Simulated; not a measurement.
# Calculated 201Hg nuclear quadrupole resonance for HgTe under strain

Cell: a structure deposited in the COD, relaxed with PBE at fixed cell and then changed (z compressed by 2 %, ions relaxed).

```yaml
crystal:
  lattice:
    - [0.00000, 3.22350, 3.15903]
    - [3.22350, 0.00000, 3.15903]
    - [3.22350, 3.22350, 0.00000]
  atoms:
    - { symbol: Hg, position: [0.00000, 0.00000, 0.00000] }
    - { symbol: Te, position: [0.25000, 0.25000, 0.25000] }
```

Sites (sets of like atoms) are named by element and the number of their first atom in this list.

Method: Kohn–Sham DFT, PBE, plane waves and PAW, scalar-relativistic, 420 eV cutoff, Γ-centred 13×13×13 k-points, Fermi–Dirac smearing 0.05 eV.

201Hg: I = 3/2, Q = 387.0 mb (year-2017 value). Static lattice, zero field.

Problem. At which frequencies do the 201Hg NQR lines lie?

Solution. For I = 3/2 there is one line, ν = (|C_Q|/2)(1 + η²/3)^½.

```csv
site,atoms,V_zz (10²¹ V/m²),C_Q (MHz),η,line frequencies (MHz)
Hg,1,1.15,10.8,0.00,5.38
```

An axis of threefold or higher order runs through Hg, so V_zz lies along it and η is zero.

With no gap above 0.1 eV, as in a metal, the gradients can converge slowly in k. Spin–orbit coupling is left out, which by the program's warning shifts gradients at and beside heavy atoms such as Hg by some per cent, and by up to a factor of two. Semilocal functionals make gaps too small and can close them, so the real compound need not be a metal. At this changed cell the PBE pressure is 5 GPa.

The relaxation (1 step) took 21 s of wall time (20 s of CPU time) and 0.67 GiB at its peak, on 1 thread of AMD EPYC 9R14 (Zen 4) (x86_64; 16 cores open to the job, memory cap 3.0 GiB, no GPU), a shared host with a load of 0.4 a core.
